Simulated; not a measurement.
# AlGaN2: the cell at several levels of theory

Aim: relax an ordered 4-atom cell of AlGaN2 on the zincblende lattice (R3m) with PBE and r2SCAN and see how far the functionals disagree on the cell. This is a trial cell built on a prototype, not taken from a measured structure, and it needn't be the compound's ground state.

Code: an electronic-structure code. PAW datasets, plane waves, zero pressure. The cell comes from a prototype generator: it can be a known phase or a hypothetical one. Spin polarisation is off.

## 1. Starting point

This is the cell as the run starts from it, not yet at rest; its lengths are not the crystal's.

It is trigonal, R3m (No. 160); a = 2.948 Å, c = 14.442 Å in the conventional setting, 9.06 Å³ an atom. Around Al lie 4 N at 1.81 Å; around Ga lie 4 N at 1.81 Å; around N lie 3 Al at 1.81 Å and 1 Ga at 1.81 Å; around N lie 3 Ga at 1.81 Å and 1 Al at 1.81 Å.

Coordinates:

```cif
data_structure
_symmetry_space_group_name_H-M 'R3m:H'
_symmetry_Int_Tables_number 160
_cell_length_a 2.9480
_cell_length_b 2.9480
_cell_length_c 14.4424
_cell_angle_alpha 90.000
_cell_angle_beta 90.000
_cell_angle_gamma 120.000
_cell_volume 108.70
loop_
_atom_site_label
_atom_site_type_symbol
_atom_site_symmetry_multiplicity
_atom_site_Wyckoff_symbol
_atom_site_fract_x
_atom_site_fract_y
_atom_site_fract_z
_atom_site_occupancy
Al1 Al 3 a 0.00000 0.00000 0.00000 1
Ga1 Ga 3 a 0.33333 0.66667 0.16667 1
N1 N 3 a 0.33333 0.66667 0.04167 1
N2 N 3 a 0.66667 0.33333 0.20833 1
```

## 2. Relaxing with PBE

The input, input.yaml:

```yaml
crystal:
  lattice:
    - [1.4740212775, 0.8510265814, 4.8141333333]
    - [-1.4740212775, 0.8510265814, 4.8141333333]
    - [0.0, -1.7020531628, 4.8141333333]
  atoms:
    - { symbol: Al, position: [1.0, 0.0, 0.0] }
    - { symbol: Ga, position: [0.5, 0.5, 0.5] }
    - { symbol: "N", position: [0.375, 0.375, 0.375] }
    - { symbol: "N", position: [0.875, 0.875, 0.875] }
kpoints:
  mp_grid: { grid: [10, 10, 10] }
hamiltonian:
  xc: pbe
scf:
  occupations: { method: fermi_dirac, width: 0.02 }
relax:
  f_tol: 0.005
  cell: {}
```

What it wrote:

```text
Warning: RAYON_NUM_THREADS=2 ignored (pool sized by the plan → 2); use --threads N
basis.fft_grid_basis auto: the FFT boxes are laid along the combinations [[1, 0, -1], [0, 1, -1], [0, 0, 1]] of the cell's own vectors, 2.948, 2.948 and 5.106 Å long. The dense box has 20×20×36 points. Along the cell's own vectors, as sized, it would have 36×36×36, 3.24 times as many. Of the 6 symmetry operations that the crystal satisfies within crystal.symmetry.tolerance (time reversal apart; of a slab, those that keep its plane) the dense box along the cell's own vectors carries 6, and the one as laid loses 4 of those. basis.fft_grid_basis: typed keeps the cell's own vectors: state it where this run's energies or levels are differenced outside the engine with another run's, or held beside a run that keeps those vectors.
Engine: dft, x86_64-unknown-linux-gnu
Pseudopotentials: kind: paw
Pseudopotential: Al, paw, valence charge 3, recommended cutoff 420 eV (normal), Al.paw
Pseudopotential: Ga, paw, valence charge 13, recommended cutoff 420 eV (normal), Ga.paw
Pseudopotential: N, paw, valence charge 5, recommended cutoff 420 eV (normal), N.paw
Functional definition: PBE
  parameter kappa = 0.804
  parameter beta = 0.06672455060314922
  exchange = pbe_x(kappa = kappa, mu = beta*pi^2/3)
  correlation = pbe_c(beta = beta)
Crystal: 4 atoms, lattice volume = 36.234 Å³
Basis set: ecut = 420 eV, 683 PW (Γ), FFT grids on a1−a3, a2−a3, a3, exchange–correlation on 40×40×72 points (8 copies of the dense FFT grid, shifted against one another)
Bands: 17, of which v1, the nominal top of the filled ones, is band 13 counted from 1 (12 counted from 0)
Symmetry: 6 space group operations
Space group: R3m (ITA 160), of the structure as read, at distance tolerance 3.3e-5 Å
k-points: 116 of 1000 (time reversal used)
Non-local potential: Al, projectors of the file, l = 0: 2, l = 1: 2, l = 2: 1
Non-local potential: Ga, projectors of the file, l = 0: 2, l = 1: 2, l = 2: 3, l = 3: 1
Non-local potential: N, projectors of the file, l = 0: 2, l = 1: 2, l = 2: 1
PAW form: soft (Blöchl's): semilocal exchange-correlation on the pseudo side does not see the compensation charge
PAW one-centre angular grid: Al, 110 points (default); XC on 64 Gauss nodes
PAW one-centre angular grid: Ga, 590 points (default); XC on 64 Gauss nodes
PAW one-centre angular grid: N, 110 points (default); XC on 64 Gauss nodes
Initial density: superposition of atomic densities (neutral atoms: chi_scale 0, normalization atom), corrected by the library's trained network
Initial wavefunctions: pseudopotential atomic-orbital guess
Functional: x = pbe(κ = 0.804, μ = 0.2195149727645171), c = pbe(β = 0.06672455060314922)
SCF iter   1: F=—  HF=-5090.674322 eV  |F-HF|=—  |Δ(HF+E_count)|=         —  Δρ=2.89e-3  dr2=7.67e-3  ethr=1.77e-3  ⟨swp⟩=6.1  Hψ=10822  notcnv=0
preconditioner: auto → none  [insulator: Δε(μ)=3.288 eV  Ē_g=17.132 eV  σ=0.020 eV  W_gap=1.00  n_scr=8 (ndim 8)  ℏωp=31.5 eV  f_vac=0.000  D(μ)=0.00/eV (n_scr^D=0)  ε∞_Penn≈4.4]
SCF iter   2: F=—  HF=-5090.672210 eV  |F-HF|=—  |Δ(HF+E_count)|=   2.11e-3  Δρ=1.32e-3  dr2=1.12e-3  ethr=2.95e-5  ⟨swp⟩=2.6  Hψ=4382  notcnv=0
SCF iter   3: F=—  HF=-5090.671947 eV  |F-HF|=—  |Δ(HF+E_count)|=   2.63e-4  Δρ=3.91e-4  dr2=4.39e-5  ethr=4.30e-6  ⟨swp⟩=2.0  Hψ=3713  notcnv=0
SCF iter   4: F=—  HF=-5090.671806 eV  |F-HF|=—  |Δ(HF+E_count)|=   1.40e-4  Δρ=1.90e-4  dr2=5.02e-6  ethr=1.69e-7  ⟨swp⟩=2.0  Hψ=3478  notcnv=0
SCF iter   5: F=—  HF=-5090.671807 eV  |F-HF|=—  |Δ(HF+E_count)|=   7.47e-7  Δρ=4.33e-5  dr2=5.32e-7  ethr=1.93e-8  ⟨swp⟩=2.7  Hψ=3937  notcnv=0
SCF iter   6: F=-5090.671807 eV  HF=-5090.671807 eV  |F-HF|=5.01e-8  |Δ(HF+E_count)|=   7.21e-8  Δρ=1.26e-5  dr2=6.75e-8  ethr=3.85e-10  ⟨swp⟩=4.9  Hψ=7220  notcnv=0
SCF 1 converged in 6 iterations: F = -5090.671807 eV  dr2 = 6.75e-8
relax step   1: F+E_penalty+E_count = -5090.67180700 eV  Δ(F+E_penalty+E_count) = +0.000e0 eV  max|allowed force component| = 1.692e0 eV/Å  Δτ_max = 0.0000 Å  P = +61.100 GPa  Ω = 36.234 Å³  (6 SCF iters, dr2 threshold 1.00e-7 eV, accepted)
Crystal: 4 atoms, lattice volume = 40.086 Å³
Basis set: ecut = 420 eV, 779 PW (Γ), FFT grids on a1−a3, a2−a3, a3, exchange–correlation on 40×40×72 points (8 copies of the dense FFT grid, shifted against one another)
Initial density: handed on by an earlier stage of this run
Initial wavefunctions: those handed on with the density
iter 1 solved again at ethr=1.21e-3 eV; its pass at ethr=3.10e-3 eV (dr2=3.14e-1 eV) is discarded
SCF iter   1: F=—  HF=-5091.807075 eV  |F-HF|=—  |Δ(HF+E_count)|=         —  Δρ=2.71e-2  dr2=3.18e-1  ethr=1.21e-3  ⟨swp⟩=1.0  Hψ=13006  notcnv=0
preconditioner: auto → none  [insulator: Δε(μ)=2.929 eV  Ē_g=16.246 eV  σ=0.020 eV  W_gap=1.00  n_scr=16 (ndim 8)  ℏωp=29.9 eV  f_vac=0.000  D(μ)=0.00/eV (n_scr^D=0)  ε∞_Penn≈4.4]
SCF iter   2: F=—  HF=-5091.717435 eV  |F-HF|=—  |Δ(HF+E_count)|=   8.96e-2  Δρ=4.66e-3  dr2=1.07e-2  ethr=1.21e-3  ⟨swp⟩=2.0  Hψ=3118  notcnv=0
SCF iter   3: F=—  HF=-5091.715985 eV  |F-HF|=—  |Δ(HF+E_count)|=   1.45e-3  Δρ=1.67e-3  dr2=8.90e-4  ethr=4.13e-5  ⟨swp⟩=2.1  Hψ=3324  notcnv=0
SCF iter   4: F=—  HF=-5091.716137 eV  |F-HF|=—  |Δ(HF+E_count)|=   1.52e-4  Δρ=5.43e-4  dr2=2.44e-4  ethr=3.42e-6  ⟨swp⟩=2.1  Hψ=3265  notcnv=0
SCF iter   5: F=—  HF=-5091.716002 eV  |F-HF|=—  |Δ(HF+E_count)|=   1.35e-4  Δρ=7.39e-5  dr2=1.62e-6  ethr=9.39e-7  ⟨swp⟩=2.0  Hψ=2621  notcnv=0
SCF iter   6: F=-5091.716003 eV  HF=-5091.716003 eV  |F-HF|=7.25e-8  |Δ(HF+E_count)|=   9.27e-7  Δρ=2.69e-5  dr2=1.32e-7  ethr=1.54e-9  ⟨swp⟩=5.0  Hψ=8415  notcnv=0
SCF 2 converged in 6 iterations: F = -5091.716003 eV  dr2 = 1.32e-7
relax step   2: F+E_penalty+E_count = -5091.71600281 eV  Δ(F+E_penalty+E_count) = -1.044e0 eV  max|allowed force component| = 5.852e-1 eV/Å  Δτ_max = 0.0244 Å  P = +25.138 GPa  Ω = 40.086 Å³  energy of the carried Pulay correction = -1.274e-2 eV  (6 SCF iters, dr2 threshold 4.00e-7 eV, accepted)
Crystal: 4 atoms, lattice volume = 43.302 Å³
Basis set: ecut = 420 eV, 821 PW (Γ), FFT grids on a1−a3, a2−a3, a3, exchange–correlation on 40×40×72 points (8 copies of the dense FFT grid, shifted against one another)
iter 1 solved again at ethr=6.14e-4 eV; its pass at ethr=3.10e-3 eV (dr2=1.60e-1 eV) is discarded
SCF iter   1: F=—  HF=-5092.052896 eV  |F-HF|=—  |Δ(HF+E_count)|=         —  Δρ=1.83e-2  dr2=1.62e-1  ethr=6.14e-4  ⟨swp⟩=1.1  Hψ=12963  notcnv=0
preconditioner: auto → none  [insulator: Δε(μ)=2.636 eV  Ē_g=15.654 eV  σ=0.020 eV  W_gap=1.00  n_scr=16 (ndim 8)  ℏωp=28.8 eV  f_vac=0.000  D(μ)=0.00/eV (n_scr^D=0)  ε∞_Penn≈4.4]
SCF iter   2: F=—  HF=-5092.008445 eV  |F-HF|=—  |Δ(HF+E_count)|=   4.45e-2  Δρ=3.28e-3  dr2=5.61e-3  ethr=6.14e-4  ⟨swp⟩=2.0  Hψ=3112  notcnv=0
SCF iter   3: F=—  HF=-5092.007477 eV  |F-HF|=—  |Δ(HF+E_count)|=   9.68e-4  Δρ=1.33e-3  dr2=5.12e-4  ethr=2.16e-5  ⟨swp⟩=2.0  Hψ=3904  notcnv=0
SCF iter   4: F=—  HF=-5092.007366 eV  |F-HF|=—  |Δ(HF+E_count)|=   1.10e-4  Δρ=5.38e-4  dr2=7.95e-5  ethr=1.97e-6  ⟨swp⟩=2.0  Hψ=3920  notcnv=0
SCF iter   5: F=—  HF=-5092.007339 eV  |F-HF|=—  |Δ(HF+E_count)|=   2.78e-5  Δρ=8.88e-5  dr2=3.31e-6  ethr=3.06e-7  ⟨swp⟩=2.4  Hψ=3575  notcnv=0
SCF iter   6: F=-5092.007339 eV  HF=-5092.007339 eV  |F-HF|=1.60e-7  |Δ(HF+E_count)|=   8.97e-7  Δρ=2.62e-5  dr2=3.47e-7  ethr=1.54e-9  ⟨swp⟩=5.1  Hψ=8445  notcnv=0
SCF 3 converged in 6 iterations: F = -5092.007339 eV  dr2 = 3.47e-7
relax step   3: F+E_penalty+E_count = -5092.00733930 eV  Δ(F+E_penalty+E_count) = -2.913e-1 eV  max|allowed force component| = 1.270e-1 eV/Å  Δτ_max = 0.0142 Å  P = +5.116 GPa  Ω = 43.302 Å³  energy of the carried Pulay correction = -2.244e-2 eV  (6 SCF iters, dr2 threshold 4.00e-7 eV, accepted)
[... from here on, the SCF cycles and remarks between the steps are left out ...]
relax step   4: F+E_penalty+E_count = -5092.02143986 eV  Δ(F+E_penalty+E_count) = -1.410e-2 eV  max|allowed force component| = 3.423e-2 eV/Å  Δτ_max = 0.0035 Å  P = +0.618 GPa  Ω = 44.209 Å³  energy of the carried Pulay correction = -2.504e-2 eV  (6 SCF iters, dr2 threshold 4.00e-7 eV, accepted)
relax step   5: F+E_penalty+E_count = -5092.02136739 eV  Δ(F+E_penalty+E_count) = +7.247e-5 eV  max|allowed force component| = 2.561e-2 eV/Å  Δτ_max = 0.0024 Å  P = +0.028 GPa  Ω = 44.336 Å³  energy of the carried Pulay correction = -2.539e-2 eV  (6 SCF iters, dr2 threshold 4.00e-7 eV, accepted)
relax step   6: F+E_penalty+E_count = -5092.02136491 eV  Δ(F+E_penalty+E_count) = +2.477e-6 eV  max|allowed force component| = 7.479e-3 eV/Å  Δτ_max = 0.0014 Å  P = -0.007 GPa  Ω = 44.344 Å³  energy of the carried Pulay correction = -2.542e-2 eV  (6 SCF iters, dr2 threshold 4.10e-8 eV, accepted)
relax step   7: F+E_penalty+E_count = -5092.02137526 eV  Δ(F+E_penalty+E_count) = -1.035e-5 eV  max|allowed force component| = 7.664e-4 eV/Å  Δτ_max = 0.0003 Å  P = +0.003 GPa  Ω = 44.341 Å³  energy of the carried Pulay correction = -2.541e-2 eV  (6 SCF iters, dr2 threshold 3.50e-9 eV, accepted)
relax step   8: F+E_penalty+E_count = -5092.09237425 eV  Δ(F+E_penalty+E_count) = -7.100e-2 eV  max|allowed force component| = 1.827e-3 eV/Å  Δτ_max = 0.0000 Å  P = +2.058 GPa  Ω = 44.341 Å³  stress off target by 2.06e0 GPa  SCF on the basis re-selected at this cell (its energy is not comparable with the rows above)  (7 SCF iters)
relax step   9: F+E_penalty+E_count = -5092.09402059 eV  Δ(F+E_penalty+E_count) = -1.646e-3 eV  max|allowed force component| = 1.042e-3 eV/Å  Δτ_max = 0.0002 Å  P = +0.169 GPa  Ω = 44.788 Å³  energy of the carried Pulay correction = -1.436e-3 eV  (6 SCF iters, dr2 threshold 4.00e-7 eV, accepted)
relax step  10: F+E_penalty+E_count = -5092.09388776 eV  Δ(F+E_penalty+E_count) = +1.328e-4 eV  max|allowed force component| = 2.714e-3 eV/Å  Δτ_max = 0.0002 Å  P = -0.020 GPa  Ω = 44.834 Å³  energy of the carried Pulay correction = -1.590e-3 eV  (6 SCF iters, dr2 threshold 8.32e-8 eV, accepted)
iter 1 solved again at ethr=4.95e-8 eV; its pass at ethr=3.10e-3 eV (dr2=1.29e-5 eV) is discarded
SCF iter   1: F=—  HF=-5092.095223 eV  |F-HF|=—  |Δ(HF+E_count)|=         —  Δρ=2.12e-4  dr2=6.63e-7  ethr=4.95e-8  ⟨swp⟩=3.0  Hψ=15905  notcnv=0
preconditioner: auto → none  [insulator: Δε(μ)=2.512 eV  Ē_g=15.439 eV  σ=0.020 eV  W_gap=1.00  n_scr=16 (ndim 8)  ℏωp=28.3 eV  f_vac=0.000  D(μ)=0.00/eV (n_scr^D=0)  ε∞_Penn≈4.4]
SCF iter   2: F=—  HF=-5092.095428 eV  |F-HF|=—  |Δ(HF+E_count)|=   2.04e-4  Δρ=1.06e-4  dr2=1.61e-7  ethr=2.55e-9  ⟨swp⟩=2.1  Hψ=3411  notcnv=0
SCF iter   3: F=—  HF=-5092.095466 eV  |F-HF|=—  |Δ(HF+E_count)|=   3.89e-5  Δρ=1.41e-5  dr2=1.14e-8  ethr=6.18e-10  ⟨swp⟩=2.1  Hψ=3232  notcnv=0
SCF iter   4: F=—  HF=-5092.095467 eV  |F-HF|=—  |Δ(HF+E_count)|=   6.19e-7  Δρ=2.28e-6  dr2=6.54e-10  ethr=4.40e-11  ⟨swp⟩=2.0  Hψ=3469  notcnv=0
iter 5 did not close the SCF: its close was put off for the readings that it lacked (scf_convergence_deferred on its scf_iter line)
SCF iter   5: F=-5092.095467 eV  HF=-5092.095467 eV  |F-HF|=3.06e-10  |Δ(HF+E_count)|=   9.95e-9  Δρ=5.27e-7  dr2=3.56e-11  ethr=2.52e-12  ⟨swp⟩=2.0  Hψ=3441  notcnv=0
SCF iter   6: F=-5092.095467 eV  HF=-5092.095467 eV  |F-HF|=2.73e-12  |Δ(HF+E_count)|=  3.11e-10  Δρ=6.31e-8  dr2=3.66e-12  ethr=1.00e-12  ⟨swp⟩=3.0  Hψ=7241  notcnv=0
SCF 11 converged in 6 iterations: F = -5092.095467 eV  dr2 = 3.66e-12
relax step  11: F+E_penalty+E_count = -5092.09546705 eV  Δ(F+E_penalty+E_count) = -1.579e-3 eV  max|allowed force component| = 2.591e-3 eV/Å  Δτ_max = 0.0000 Å  P = -0.011 GPa  Ω = 44.834 Å³  stress off target by 1.52e-2 GPa  SCF on the basis re-selected at this cell (its energy is not comparable with the rows above)  (6 SCF iters)
basis re-selected at this cell: Δ(F+E_penalty+E_count) = -1.579e-3 eV, ΔP = +0.010 GPa vs the last step (what re-selecting the basis moved, of the pressure what is left beyond the Pulay correction that the steps carried, after the strain that the cell walked since its last selection, with what the two solves' SCF thresholds leave and, on support functions, any second-order correction that the steps lacked; it is no measure of the basis error at this ecutwfc). This SCF's stress stands 1.52e-2 GPa from its target on what of the cell is left free (relax.cell.stress_tol is 5.00e-2 GPa) and its largest allowed force component is 2.59e-3 eV/Å (relax.f_tol is 5.00e-3 eV/Å): within both
SCF converged after 6 iterations
Free energy (F): -5092.095467 eV
Harris-Foulkes:  -5092.095467 eV  (|F-HF|=2.73e-12)
Internal energy: -5092.095467 eV  (E = F + TS)
E sigma→0 (E₀):  -5092.095467 eV
Fermi energy:    9.461083 eV
--- Per-component energies (eV) ---
  E_band       = -5.678050
  E_kinetic    = 404.377167
  E_local      = -2575.295443  (includes V_loc(G=0)·N_el)
  E_nonlocal   = 529.466061
  E_hartree    = 1168.684644
  E_xc         = -229.967982
  E_vxc        = -241.231361  (∫ρ·V_xc dr)
  E_paw        = -2715.233807  (= ΣΔE_a)
  E_vpaw       = -460.363876  (= ΣTr[D̂ρ^β])
  E_aug_tail   = 0.000136  (compensation charges beyond the density's cutoff)
  E_ewald      = -1674.126243
  E_smearing   = -0.000000  (= −TS)
  E_closure    = -0.000000  (closes the sum)
  Σ components = -5092.095467   (vs F -5092.095467, Δ=0.00e0)
--- Forces (eV/Å), atoms counted from 1 ---
  atom   1  Al    -0.00000000    -0.00000000    -0.00251872
  atom   2  Ga    -0.00000000    -0.00000000    -0.00115732
  atom   3  N      0.00000000     0.00000000     0.00107681
  atom   4  N      0.00000000     0.00000000     0.00258826
  max |Σ_I F_I| component: 1.10e-5 eV/Å
--- Stress (GPa, compression-positive) ---
       -0.015227       0.000000       0.000000
        0.000000      -0.015227       0.000000
        0.000000       0.000000      -0.001651
  P = ⅓ Tr σ = -0.0107 GPa (-0.107 kbar)
--- Relaxed structure (9 steps of the walk, 9 accepted, 2 SCFs on fresh bases) ---
  F+E_penalty+E_count = -5092.09546705 eV   max|allowed force component| = 2.591e-3 eV/Å   (the final SCF, on the basis selected at the relaxed cell)
  cell:  # Å, volume = 44.8343 Å³
    - [1.5825154788570137, 0.9136657377148464, 5.168013580303528]
    - [-1.5825154788570137, 0.9136657377148464, 5.168013580303528]
    - [-2.620943553716939e-17, -1.8273314754296928, 5.168013580303528]
  atoms:
    - { symbol: Al, position: [1.0002692324060263, 0.00026923240602616527, 0.0002692324060262208] }
    - { symbol: Ga, position: [0.4998172925849114, 0.4998172925849114, 0.4998172925849115] }
    - { symbol: N, position: [0.3721375393396507, 0.3721375393396507, 0.3721375393396507] }
    - { symbol: N, position: [0.8777759356694117, 0.8777759356694117, 0.8777759356694117] }
```

It took 56 s on 2 threads of an x86-64 CPU, shared host; peak memory 0.57 GiB.

The steps:

```tsv
step	energy change (meV/atom)	largest force (eV/Å)	pressure (GPa)	volume (Å³/atom)
1	0.0	1.6924	61.10	9.058
2	-261.0	0.5852	25.14	10.022
3	-333.9	0.1270	5.12	10.826
4	-337.4	0.0342	0.62	11.052
5	-337.4	0.0256	0.03	11.084
6	-337.4	0.0075	-0.01	11.086
7	-337.4	0.0008	0.00	11.085
8	-355.1	0.0018	2.06	11.085
9	-355.6	0.0010	0.17	11.197
10	-355.5	0.0027	-0.02	11.209
11	-355.9	0.0026	-0.01	11.209
```

Steps 8, 11 solve the same cell on a plane-wave basis chosen anew, so the energy can jump there without a move.

The table lists every geometry solved, with passes on a fresh basis, whose energies don't compare exactly with the rows above.

```
                       before   after    change
                a (Å)   2.948   3.165   +7.36 %
                c (Å)  14.442  15.504   +7.35 %
     volume (Å³/atom)   9.058  11.209  +23.74 %
shortest distance (Å)   1.805   1.899   +5.20 %
          space group     R3m     R3m      same
```

(Continued in part 2 of 2.)
